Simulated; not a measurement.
Molecular dynamics on a 2×3×1 supercell (24 atoms) of MgO (NiAs type), relaxed with r2SCAN. Forces come from PBEsol in a PAW code: constant energy and volume (NVE), velocities drawn at 450 K, steps of 3 fs. Computed, non-magnetic; the trajectory is short and the cell small, so nothing here is a converged average. The structure comes from a prototype and may be hypothetical.

```yaml
crystal:
  lattice:
    - [5.8461105929, 0.0, 0.0]
    - [-4.3845829447, 7.5943204302, 0.0]
    - [0.0, 0.0, 5.0921016473]
  atoms:
    - { symbol: Mg, position: [0.0, 0.0, 0.0] }
    - { symbol: Mg, position: [0.0, 0.0, 0.5] }
    - { symbol: O, position: [0.1666666667, 0.2222222222, 0.25] }
    - { symbol: O, position: [0.3333333333, 0.1111111111, 0.75] }
    - { symbol: Mg, position: [0.0, 0.3333333333, 0.0] }
    - { symbol: Mg, position: [0.0, 0.3333333333, 0.5] }
    - { symbol: O, position: [0.1666666667, 0.5555555556, 0.25] }
    - { symbol: O, position: [0.3333333333, 0.4444444444, 0.75] }
    - { symbol: Mg, position: [0.0, 0.6666666667, 0.0] }
    - { symbol: Mg, position: [0.0, 0.6666666667, 0.5] }
    - { symbol: O, position: [0.1666666667, 0.8888888889, 0.25] }
    - { symbol: O, position: [0.3333333333, 0.7777777778, 0.75] }
    - { symbol: Mg, position: [0.5, 0.0, 0.0] }
    - { symbol: Mg, position: [0.5, 0.0, 0.5] }
    - { symbol: O, position: [0.6666666667, 0.2222222222, 0.25] }
    - { symbol: O, position: [0.8333333333, 0.1111111111, 0.75] }
    - { symbol: Mg, position: [0.5, 0.3333333333, 0.0] }
    - { symbol: Mg, position: [0.5, 0.3333333333, 0.5] }
    - { symbol: O, position: [0.6666666667, 0.5555555556, 0.25] }
    - { symbol: O, position: [0.8333333333, 0.4444444444, 0.75] }
    - { symbol: Mg, position: [0.5, 0.6666666667, 0.0] }
    - { symbol: Mg, position: [0.5, 0.6666666667, 0.5] }
    - { symbol: O, position: [0.6666666667, 0.8888888889, 0.25] }
    - { symbol: O, position: [0.8333333333, 0.7777777778, 0.75] }
kpoints:
  mp_grid: { grid: [4, 2, 4] }
hamiltonian:
  xc: pbesol
scf:
  occupations: { method: fermi_dirac, width: 0.039 }
md:
  ensemble: nve
  temperature: 450
  timestep: 3.0
  n_steps: 20
  initial_velocities: maxwell_boltzmann
  seed: 6362
```

Run as `dft run input.yaml --threads 4 --pin off --max-ram 3686MiB --backend cpu --events-out ev --progress --plain --runs-dir out`. Wall time 5.6 min on 4 threads of Arm Neoverse N1 (shared host), load about 0.9 per core; peak host memory 1.2 GiB.

```tsv
step	t (fs)	T (K)	free energy F from step 0 (meV/atom)	kinetic energy (meV/atom)	largest force (eV/Å)
0	0	450	0.0	55.7	0.00
1	3	427	2.9	52.9	0.61
2	6	364	10.9	45.1	1.18
3	9	278	21.7	34.4	1.68
4	12	193	32.4	23.9	2.04
5	15	131	40.2	16.2	2.20
6	18	103	43.6	12.8	2.14
7	21	110	42.7	13.6	1.90
8	24	140	38.9	17.3	1.53
9	27	176	34.2	21.8	1.16
10	30	205	30.6	25.4	1.14
11	33	217	29.1	26.9	1.11
12	36	215	29.4	26.6	1.18
13	39	204	30.9	25.3	1.18
14	42	193	32.3	23.9	1.17
15	45	188	33.0	23.2	1.36
16	48	190	32.6	23.6	1.54
17	51	199	31.5	24.6	1.58
18	54	208	30.3	25.8	1.50
19	57	214	29.5	26.5	1.29
20	60	216	29.4	26.7	1.29
```

The temperature starts at 450 K, is lowest at step 6 (103 K, 18 fs) and ends at 216 K. The atoms start on their lattice sites with kinetic energy alone, so much of it first passes into potential energy. The conserved energy stays within 0.66 meV an atom. By the last step the atoms have moved 0.09 Å in the root mean square, the drift of the whole cell taken out, 0.16 Å at most.

Positions (Å) and forces (eV/Å) at step 20:
```
Mg   0.029  -0.077  -0.057    -0.185   0.397  -0.309
Mg  -0.006   0.093   2.441     0.245  -0.477   0.707
O    0.037   1.757   1.254    -0.545  -0.867   0.191
O    1.442   0.805   3.750     0.289   0.002   0.569
Mg  -1.505   2.446  -0.020     0.082   0.871   0.071
Mg  -1.396   2.555   2.524    -0.695   0.396  -0.015
O   -1.499   4.183   1.279     0.271   0.654   0.034
O    0.001   3.289   3.810    -0.082   0.714   0.393
Mg  -2.959   5.066  -0.086     0.520  -0.591   0.446
Mg  -3.012   5.144   2.452     0.601  -0.767   0.188
O   -2.908   6.765   1.205    -0.054   0.090   0.336
O   -1.365   5.952   3.933    -0.734  -0.376  -0.814
Mg   2.930  -0.015   0.025     0.080   0.136   0.495
Mg   2.974   0.003   2.625    -0.234   0.057  -0.820
O    2.903   1.697   1.241     0.255  -0.471   0.384
O    4.394   0.817   3.837     0.020   0.226  -0.214
Mg   1.414   2.471   0.037     0.424   0.768   0.018
Mg   1.481   2.491   2.632     0.280   0.795  -0.976
O    1.460   4.275   1.321    -0.449  -0.360  -0.677
O    2.893   3.385   3.809     0.269  -0.189   0.112
Mg   0.004   5.069   0.073    -0.137  -0.547   0.468
Mg  -0.031   5.097   2.659     0.212  -0.521  -0.898
O    0.048   6.768   1.327    -0.434   0.089  -0.359
O    1.480   5.925   3.747     0.001  -0.028   0.668
```
